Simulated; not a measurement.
## CaF2 (Fm-3m) at 3 levels of theory

One geometry, relaxed with PBE; plane waves with PAW potentials, scalar-relativistic. No spin polarisation. Gaps are the least over mesh and band path; pressure is positive in compression, and isn't given for hybrids.

```yaml
crystal:
  lattice:
    - [0.00000, 2.75537, 2.75537]
    - [2.75537, 0.00000, 2.75537]
    - [2.75537, 2.75537, 0.00000]
  atoms:
    - { symbol: Ca, position: [0.50000, 0.50000, 0.50000] }
    - { symbol: F, position: [0.25000, 0.25000, 0.25000] }
    - { symbol: F, position: [0.75000, 0.75000, 0.75000] }
```

```tsv
level	cutoff (eV)	k mesh	gap (eV)	pressure (GPa)
PBE	420	8×8×8	7.14	0.0
```

Task: What comes out on the same cell with PBEsol, HSE06?

Result:
| level | cutoff (eV) | k mesh | gap (eV) | pressure (GPa) |
| --- | --- | --- | --- | --- |
| PBEsol | 420 | 8×8×8 | 6.96 | -3.8 |
| HSE06 | 420 | 6×6×6 | 9.20 | - |

The cell was reached from a generator's guess, though it ends in a space group that the part of the Crystallography Open Database at hand lists for this formula.

Wall time of the runs with 3 atoms in the input, where recorded: PBE cell relaxation (2 runs), 3.8 to 6 s each; PBEsol single point, 15 s; PBE single point, 15 s; HSE06 single point, 4.5 min. They ran on one thread of Intel Xeon at 2.7 GHz. This isn't a like-for-like benchmark. The hosts were shared, and the program was a development build.
